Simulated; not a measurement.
## Notes on GaAsO4

```
O Ga As
1.0
     3.57279    3.55990    0.00000
     3.57279   -3.55990    0.00000
     0.00000    0.00000   -7.03288
O Ga As
8 2 2
Direct
  0.22800 0.17600 0.81300
  0.77200 0.82400 0.31300
  0.17600 0.22800 0.18700
  0.82400 0.77200 0.68700
  0.61200 0.27000 0.03100
  0.38800 0.73000 0.53100
  0.27000 0.61200 0.96900
  0.73000 0.38800 0.46900
  0.18600 0.81400 0.75000
  0.81400 0.18600 0.25000
  0.31600 0.31600 0.00000
  0.68400 0.68400 0.50000
```

The numbers come from plane-wave PAW DFT: r2SCAN, no spin polarisation, 500 eV, 5×5×4 Γ-centred k points, fermi-dirac occupations (width 0.0243 eV). Nothing was relaxed.

Q: What is the character of the valence top and the conduction bottom?

A: Within 0.7 eV of the edges, the states project mainly on O p (97 %) below the gap and on Ga s (46 %), O s (18 %) and O p (15 %) above it.

Q: Is it stable against the elements?

A: -1.26 eV an atom against the elements' usual phases (free molecules for gases, crystals otherwise, with no correction for O₂ or N₂), so it is bound against them; other compounds may still compete. Relaxing would lower it.

Q: What do density and ELF say about some of the short contacts?

A: O–As at 1.53 Å: least valence density 2.08 e/Å³ and ELF 0.69 there, a shared, covalent-like contact. Ga–O at 1.89 Å: least valence density 0.71 e/Å³ and ELF 0.29 there. These are pseudo-fields; inside the PAW spheres they differ from the all-electron ones.

Q: Is there a gap, and of what kind?

A: The gap is 4.70 eV, direct at the points sampled.

Q: Which atom feels the largest force, and which way?

A: The largest is on O6 (and as large on other atoms): 10.60 eV/Å, components (-5.80, -8.51, -2.52). It makes 174° with the line to a nearest neighbour, As12 at 1.53 Å, pointing away from it.

Origin: a known structure type with other elements, at an estimated volume, so it need not be a known compound. Caveats: atoms or cell far from equilibrium.

Time and hardware: the run behind this (12 atoms in its input) took 5.9 min (wall time) on one thread (processor not recorded). The program was a development build.
